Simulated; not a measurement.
# Thickness series of a MgB2/Be2C/MgB2 junction, part 2 of 7

How fast does the current through MgB2/Be2C/MgB2 fall with each added layer? Both electrodes are MgB2 AlB2(0001); the barrier is Be2C fluorite(111) (whole trilayers). In the first transport cell, after relaxation, the nearest pair of electrode and barrier is B–C at 2.04 Å, along the normal, at the lower face and B–C at 2.04 Å, along the normal, at the upper one. All share a net of side 3.07 Å, which strains the lower electrode by +0.0 % and the barrier by +0.3 %, against typed lattice constants near PBE's. The first steps treat the bulk electrodes alone.

PBE DFT, plane waves, PAW files (the session's first sound run).

So far: Starting point; Layer spacing of the electrode.

**3. Relaxation**

System of this step: MgB2/Be2C/MgB2. The cell holds 21 atoms: 4 Mg, 8 B, 6 Be and 3 C. Its edges and angles: a = 3.070 Å, b = 3.070 Å, c = 35.028 Å, α = 90.0°, β = 90.0°, γ = 120.0°. Vacuum lies along c.

Tunnelling depends exponentially on distance, so the interfaces are relaxed first. A short slab in vacuum serves: only the barrier and the layers next to it are taken over, and later cells can add or drop layers in the barrier's middle. The dipole correction removes the field that unlike faces would set up across the vacuum.

input.yaml reads:

```yaml
crystal:
  lattice:
    - [3.07, 0.0, 0.0]
    - [-1.535, 2.6586979896, 0.0]
    - [0.0, 0.0, 35.0280604477]
  atoms:
    - { symbol: Mg, position: [0.0, 0.0, 0.2283883235] }
    - { symbol: B, position: [0.33333333, 0.66666667, 0.2787764973] }
    - { symbol: B, position: [0.66666667, 0.33333333, 0.2787764973] }
    - { symbol: Mg, position: [0.0, 0.0, 0.3291646712] }
    - { symbol: B, position: [0.33333333, 0.66666667, 0.3795528451] }
    - { symbol: B, position: [0.66666667, 0.33333333, 0.3795528451] }
    - { symbol: Be, position: [0.0, 0.0, 0.4109562395] }
    - { symbol: C, position: [0.33333333, 0.66666667, 0.4287649916] }
    - { symbol: Be, position: [0.66666667, 0.33333333, 0.4465737437] }
    - { symbol: Be, position: [0.33333333, 0.66666667, 0.4821912479] }
    - { symbol: C, position: [0.66666667, 0.33333333, 0.5] }
    - { symbol: Be, position: [0.0, 0.0, 0.5178087521] }
    - { symbol: Be, position: [0.66666667, 0.33333333, 0.5534262563] }
    - { symbol: C, position: [0.0, 0.0, 0.5712350084] }
    - { symbol: Be, position: [0.33333333, 0.66666667, 0.5890437605] }
    - { symbol: B, position: [0.66666667, 0.33333333, 0.6204471549] }
    - { symbol: B, position: [0.0, 0.0, 0.6204471549] }
    - { symbol: Mg, position: [0.33333333, 0.66666667, 0.6708353288] }
    - { symbol: B, position: [0.66666667, 0.33333333, 0.7212235027] }
    - { symbol: B, position: [0.0, 0.0, 0.7212235027] }
    - { symbol: Mg, position: [0.33333333, 0.66666667, 0.7716116765] }
kpoints:
  mp_grid: { grid: [8, 8, 1] }
scf:
  occupations: { method: fermi_dirac, width: 0.1 }
  max_iter: 150
hamiltonian:
  xc: pbe
efield:
  axis: 3
  dipole_correction: true
relax:
  f_tol: 0.04
  max_steps: 60
output:
  forces: true
```

Launch:

```console
> dft run input.yaml --threads 4 --pin off --max-ram 18432MiB --backend cpu --events-out ev --progress --plain --runs-dir out
```

Numbers of over 12 decimals in the logs are rounded to 6 here.

What it wrote:

```text
[...]
Crystal: 21 atoms, lattice volume = 285.906 Å³
Basis set: ecut = 420 eV, 5589 PW (Γ), exchange–correlation on 48×48×480 points (8 copies of the dense FFT grid, shifted against one another)
Bands: 65, of which v1, the nominal top of the filled ones, is band 44 counted from 1 (43 counted from 0)
Symmetry: 6 space group operations
k-points: 10 of 64 (time reversal used)
[...]
SCF iter   1: F=—  HF=-10248.635320 eV  |F-HF|=—  |Δ(HF+E_count)|=         —  Δρ=7.16e-3  dr2=3.28e0  ethr=1.77e-3  p=0.000 e·Å  D=9.55e-14 V/Å  ΔV_dip=-0.00 eV  dr2_dipole=1.07e-6  V_vac-E_F(+/−)=3.74/3.74 eV  ⟨swp⟩=9.6  Hψ=3750  notcnv=0  defer=70
efield: sawtooth ramp at fractional position 0.9500 (placed from the atoms, in the widest stretch of the axis that holds none; the zero of the levels goes with the place), width 0.1000; the density the first Hamiltonian is built on has a dipole p = 0.000 e·Å; the dipole correction subtracts the counter field D = 9.55e-14 V/Å, which shifts the + side's vacuum level by -0.00 eV against the − side's; the planar-averaged density in the ramp window peaks in size at 2.1e-4 e/Å³
[...]
SCF iter   2: F=—  HF=-10248.434473 eV  |F-HF|=—  |Δ(HF+E_count)|=   2.01e-1  Δρ=4.49e-3  dr2=1.68e-1  ethr=1.77e-3  p=0.000 e·Å  D=8.24e-7 V/Å  ΔV_dip=-0.00 eV  dr2_dipole=9.66e-7  V_vac-E_F(+/−)=4.00/4.00 eV  ⟨swp⟩=2.8  Hψ=936  notcnv=0  defer=102
[...]
SCF iter   6: F=-10248.413765 eV  HF=-10248.413771 eV  |F-HF|=6.28e-6  |Δ(HF+E_count)|=   1.99e-5  Δρ=4.12e-5  dr2=9.84e-6  ethr=4.55e-8  p=0.000 e·Å  D=2.13e-8 V/Å  ΔV_dip=-0.00 eV  dr2_dipole=1.13e-9  V_vac-E_F(+/−)=3.99/3.99 eV  ⟨swp⟩=3.7  Hψ=2480  notcnv=0
SCF 1 converged in 6 iterations: F = -10248.413765 eV  dr2 = 9.84e-6
[...]
relax step   1: F+E_penalty+E_count = -10248.41376506 eV  Δ(F+E_penalty+E_count) = +0.000e0 eV  max|allowed force component| = 4.287e0 eV/Å  Δτ_max = 0.0000 Å  (6 SCF iters, dr2 threshold 4.00e-5 eV, accepted)
[...]
SCF iter   1: F=—  HF=-10250.375043 eV  |F-HF|=—  |Δ(HF+E_count)|=         —  Δρ=1.03e-2  dr2=2.07e0  ethr=2.15e-3  p=0.000 e·Å  D=2.13e-8 V/Å  ΔV_dip=-0.00 eV  dr2_dipole=9.16e-10  V_vac-E_F(+/−)=4.21/4.21 eV  ⟨swp⟩=1.0  Hψ=2648  notcnv=0  defer=75
efield: sawtooth ramp at fractional position 0.9500 (handed on by an earlier solve), width 0.1000; the density the first Hamiltonian is built on has a dipole p = 0.000 e·Å; the dipole correction subtracts the counter field D = 2.13e-8 V/Å, which shifts the + side's vacuum level by -0.00 eV against the − side's; the planar-averaged density in the ramp window peaks in size at 5.1e-6 e/Å³
[...]
SCF iter   2: F=—  HF=-10250.307152 eV  |F-HF|=—  |Δ(HF+E_count)|=   6.79e-2  Δρ=7.44e-3  dr2=1.83e0  ethr=2.15e-3  p=-0.000 e·Å  D=-3.17e-7 V/Å  ΔV_dip=0.00 eV  dr2_dipole=8.84e-9  V_vac-E_F(+/−)=3.70/3.70 eV  ⟨swp⟩=3.1  Hψ=974  notcnv=0  defer=76
[...]
SCF iter   5: F=-10250.177561 eV  HF=-10250.177570 eV  |F-HF|=9.09e-6  |Δ(HF+E_count)|=   3.35e-5  Δρ=8.50e-5  dr2=3.30e-5  ethr=1.14e-7  p=0.000 e·Å  D=6.48e-7 V/Å  ΔV_dip=-0.00 eV  dr2_dipole=2.26e-12  V_vac-E_F(+/−)=3.96/3.96 eV  ⟨swp⟩=4.3  Hψ=2546  notcnv=0
SCF 2 converged in 5 iterations: F = -10250.177561 eV  dr2 = 3.30e-5
relax step   2: F+E_penalty+E_count = -10250.17756063 eV  Δ(F+E_penalty+E_count) = -1.764e0 eV  max|allowed force component| = 2.306e0 eV/Å  Δτ_max = 0.1947 Å  (5 SCF iters, dr2 threshold 1.00e-4 eV, accepted)
[...]
SCF iter   5: F=-10250.798100 eV  HF=-10250.798157 eV  |F-HF|=5.69e-5  |Δ(HF+E_count)|=   2.79e-5  Δρ=8.33e-5  dr2=6.86e-5  ethr=1.14e-7  p=-0.000 e·Å  D=-3.90e-7 V/Å  ΔV_dip=0.00 eV  dr2_dipole=4.88e-12  V_vac-E_F(+/−)=3.89/3.89 eV  ⟨swp⟩=4.0  Hψ=2344  notcnv=0
SCF 3 converged in 5 iterations: F = -10250.798100 eV  dr2 = 6.86e-5
relax step   3: F+E_penalty+E_count = -10250.79810027 eV  Δ(F+E_penalty+E_count) = -6.205e-1 eV  max|allowed force component| = 3.165e-1 eV/Å  Δτ_max = 0.1947 Å  (5 SCF iters, dr2 threshold 1.00e-4 eV, accepted)
[...]
relax step   4: F+E_penalty+E_count = -10250.99675574 eV  Δ(F+E_penalty+E_count) = -1.987e-1 eV  max|allowed force component| = 2.785e-1 eV/Å  Δτ_max = 0.1946 Å  (6 SCF iters, dr2 threshold 6.26e-6 eV, accepted)
[...]
relax step   5: F+E_penalty+E_count = -10251.06639371 eV  Δ(F+E_penalty+E_count) = -6.964e-2 eV  max|allowed force component| = 2.721e-1 eV/Å  Δτ_max = 0.2000 Å  (6 SCF iters, dr2 threshold 4.85e-6 eV, accepted)
[...]
relax step   6: F+E_penalty+E_count = -10251.08585893 eV  Δ(F+E_penalty+E_count) = -1.947e-2 eV  max|allowed force component| = 1.152e-1 eV/Å  Δτ_max = 0.0510 Å  (5 SCF iters, dr2 threshold 5.73e-5 eV, accepted)
[...]
relax step   7: F+E_penalty+E_count = -10251.09062686 eV  Δ(F+E_penalty+E_count) = -4.768e-3 eV  max|allowed force component| = 5.698e-2 eV/Å  Δτ_max = 0.0407 Å  (5 SCF iters, dr2 threshold 2.38e-6 eV, accepted)
[...]
relax step   8: F+E_penalty+E_count = -10251.08962261 eV  Δ(F+E_penalty+E_count) = +1.004e-3 eV  max|allowed force component| = 1.103e-1 eV/Å  Δτ_max = 0.0207 Å  (6 SCF iters, rejected (line search))
SCF iter   1: F=—  HF=-10251.091591 eV  |F-HF|=—  |Δ(HF+E_count)|=         —  Δρ=5.41e-4  dr2=1.11e-3  ethr=3.21e-5  p=-0.000 e·Å  D=-6.87e-8 V/Å  ΔV_dip=0.00 eV  dr2_dipole=1.28e-11  V_vac-E_F(+/−)=4.01/4.01 eV  ⟨swp⟩=2.0  Hψ=1169  notcnv=0  defer=114
[...]
SCF iter   6: F=-10251.091327 eV  HF=-10251.091327 eV  |F-HF|=8.58e-9  |Δ(HF+E_count)|=   4.03e-8  Δρ=1.33e-6  dr2=1.42e-8  ethr=7.42e-11  p=0.000 e·Å  D=2.53e-9 V/Å  ΔV_dip=-0.00 eV  dr2_dipole=8.86e-17  V_vac-E_F(+/−)=4.01/4.01 eV  ⟨swp⟩=2.0  Hψ=1794  notcnv=0
[...]
SCF 9 converged in 6 iterations: F = -10251.091327 eV  dr2 = 1.42e-8
relax step   9: F+E_penalty+E_count = -10251.09132731 eV  Δ(F+E_penalty+E_count) = -7.004e-4 eV  max|allowed force component| = 7.906e-3 eV/Å  Δτ_max = 0.0100 Å  (6 SCF iters, accepted)
SCF converged after 6 iterations
Free energy (F): -10251.091327 eV
[...]
Internal energy: -10251.009668 eV  (E = F + TS)
E sigma→0 (E₀):  -10251.050498 eV
Entropy (-TS):   -0.081659 eV (-3.889 meV/atom)
Fermi energy:    4.526354 eV
Dipole field:    D = -0.000000 V/Å  (p = -0.000000 e·Å, saw-weighted, corrected)
Work function:   Φ+ = 4.0137 eV   Φ− = 4.0137 eV
Levels:          The Fermi level and band energies are counted from a zero that moves with the ramp; work functions are not
Vacuum region:   at the solve's end the planar-averaged density reaches 1.75e-5 e/Å³ inside the ramp window [0.9215, 0.0785] (bound 1e-5 e/Å³)
[...]
--- Forces (eV/Å), atoms counted from 1 ---
  atom   1  Mg     0.00000000     0.00000000     0.00060399
  atom   2  B      0.00000000    -0.00000000    -0.00235551
  atom   3  B      0.00000000     0.00000000     0.00264266
  atom   4  Mg     0.00000000    -0.00000000     0.00208777
  atom   5  B      0.00000000    -0.00000000    -0.00304730
  atom   6  B      0.00000000     0.00000000     0.00790481
  atom   7  Be     0.00000000    -0.00000000     0.00094185
  atom   8  C      0.00000000     0.00000000    -0.00096415
  atom   9  Be     0.00000000     0.00000000     0.00239525
  atom  10  Be     0.00000000    -0.00000000     0.00314424
  atom  11  C     -0.00000000     0.00000000    -0.00000239
  atom  12  Be    -0.00000000     0.00000000    -0.00314332
  atom  13  Be     0.00000000    -0.00000000    -0.00239257
  atom  14  C      0.00000000    -0.00000000     0.00096454
  atom  15  Be     0.00000000     0.00000000    -0.00094230
  atom  16  B      0.00000000     0.00000000    -0.00790580
  atom  17  B      0.00000000     0.00000000     0.00304847
  atom  18  Mg     0.00000000     0.00000000    -0.00208754
  atom  19  B      0.00000000    -0.00000000    -0.00264001
  atom  20  B      0.00000000     0.00000000     0.00235180
  atom  21  Mg     0.00000000    -0.00000000    -0.00060476
  max |Σ_I F_I| component: 2.62e-7 eV/Å
--- Relaxed structure (9 steps of the walk, 8 accepted, 0 SCFs on fresh bases) ---
  F+E_penalty+E_count = -10251.09132731 eV   max|allowed force component| = 7.906e-3 eV/Å
  atoms:
    - { symbol: Mg, position: [-2.8394922397123183e-18, -5.678984479424638e-18, 0.216741] }
    - { symbol: B, position: [0.333333, 0.666667, 0.263997] }
    - { symbol: B, position: [0.666667, 0.333333, 0.266137] }
    - { symbol: Mg, position: [-3.438155711047528e-18, -6.876311422095055e-18, 0.315061] }
    - { symbol: B, position: [0.333333, 0.666667, 0.370634] }
    - { symbol: B, position: [0.666667, 0.333333, 0.361968] }
    - { symbol: Be, position: [-1.1236605029232422e-18, -2.2473210058464844e-18, 0.406347] }
    - { symbol: C, position: [0.333333, 0.666667, 0.428988] }
    - { symbol: Be, position: [0.666667, 0.333333, 0.445129] }
    - { symbol: Be, position: [0.333333, 0.666667, 0.482447] }
    - { symbol: C, position: [0.666667, 0.333333, 0.500000] }
    - { symbol: Be, position: [0, -1.2490086441368294e-19, 0.517553] }
    - { symbol: Be, position: [0.666667, 0.333333, 0.554871] }
    - { symbol: C, position: [0, -1.0860928008100835e-19, 0.571012] }
    - { symbol: Be, position: [0.333333, 0.666667, 0.593653] }
    - { symbol: B, position: [0.666667, 0.333333, 0.638032] }
    - { symbol: B, position: [2.174213479226774e-18, 4.348426958453548e-18, 0.629366] }
    - { symbol: Mg, position: [0.333333, 0.666667, 0.684939] }
    - { symbol: B, position: [0.666667, 0.333333, 0.733863] }
    - { symbol: B, position: [3.6030701414116925e-18, 7.206140282823385e-18, 0.736003] }
    - { symbol: Mg, position: [0.333333, 0.666667, 0.783259] }
```

Run time: 24 s. Hardware: 4 threads of Arm Neoverse V2, shared host; peak memory 0.75 GiB.

The steps of the relaxation:

```tsv
step	energy less that of the first step (eV)	largest force component (eV/Å)
1	0.0000	4.2865
2	-1.7638	2.3056
3	-2.3843	0.3165
4	-2.5830	0.2785
5	-2.6526	0.2721
6	-2.6721	0.1152
7	-2.6769	0.0570
8	-2.6759	0.1103
9	-2.6776	0.0079
```

Relaxation step 8 was tried and not accepted.

Forces are held to the 6 operations that the run works with; a distortion that breaks them can't arise in this run.

The atoms that moved most (Å):

```tsv
atom	dx	dy	dz	length
B6	0.000	0.000	-0.616	0.616
B16	0.000	0.000	0.616	0.616
B20	0.000	0.000	0.518	0.518
B2	0.000	0.000	-0.518	0.518
Mg4	0.000	0.000	-0.494	0.494
Mg18	0.000	0.000	0.494	0.494
B19	0.000	0.000	0.443	0.443
B3	0.000	0.000	-0.443	0.443
```

The relaxed structure:

```cif
data_structure
_symmetry_space_group_name_H-M 'P 1'
_symmetry_Int_Tables_number 1
_cell_length_a 3.0700
_cell_length_b 3.0700
_cell_length_c 35.0281
_cell_angle_alpha 90.000
_cell_angle_beta 90.000
_cell_angle_gamma 120.000
_cell_volume 285.91
loop_
_atom_site_label
_atom_site_type_symbol
_atom_site_fract_x
_atom_site_fract_y
_atom_site_fract_z
_atom_site_occupancy
Mg1 Mg 0.00000 0.00000 0.21674 1
B2 B 0.33333 0.66667 0.26400 1
B3 B 0.66667 0.33333 0.26614 1
Mg4 Mg 0.00000 0.00000 0.31506 1
B5 B 0.33333 0.66667 0.37063 1
B6 B 0.66667 0.33333 0.36197 1
Be7 Be 0.00000 0.00000 0.40635 1
C8 C 0.33333 0.66667 0.42899 1
Be9 Be 0.66667 0.33333 0.44513 1
Be10 Be 0.33333 0.66667 0.48245 1
C11 C 0.66667 0.33333 0.50000 1
Be12 Be 0.00000 0.00000 0.51755 1
Be13 Be 0.66667 0.33333 0.55487 1
C14 C 0.00000 0.00000 0.57101 1
Be15 Be 0.33333 0.66667 0.59365 1
B16 B 0.66667 0.33333 0.63803 1
B17 B 0.00000 0.00000 0.62937 1
Mg18 Mg 0.33333 0.66667 0.68494 1
B19 B 0.66667 0.33333 0.73386 1
B20 B 0.00000 0.00000 0.73600 1
Mg21 Mg 0.33333 0.66667 0.78326 1
```

This step gave:

```yaml
free_energy: -10251.0913 eV
fermi_energy: 4.526 eV
```

The largest force component on a free atom ends at 0.0079 eV/Å. At one or more of this run's solves the program warned of density in the dipole ramp over its bound, where dipole, forces and levels can be off.

(Continued in part 3 of 7.)

[Logs are printed without paths, hosts, clocks, repeated set-up lines and the standing remarks that a program may print on its own settings, such as how far it seeks lower states.]

[Hosts, paths, dates, database ids (printed as entryN), source tags and the programs' standing remarks are cut or masked in the printed files.]
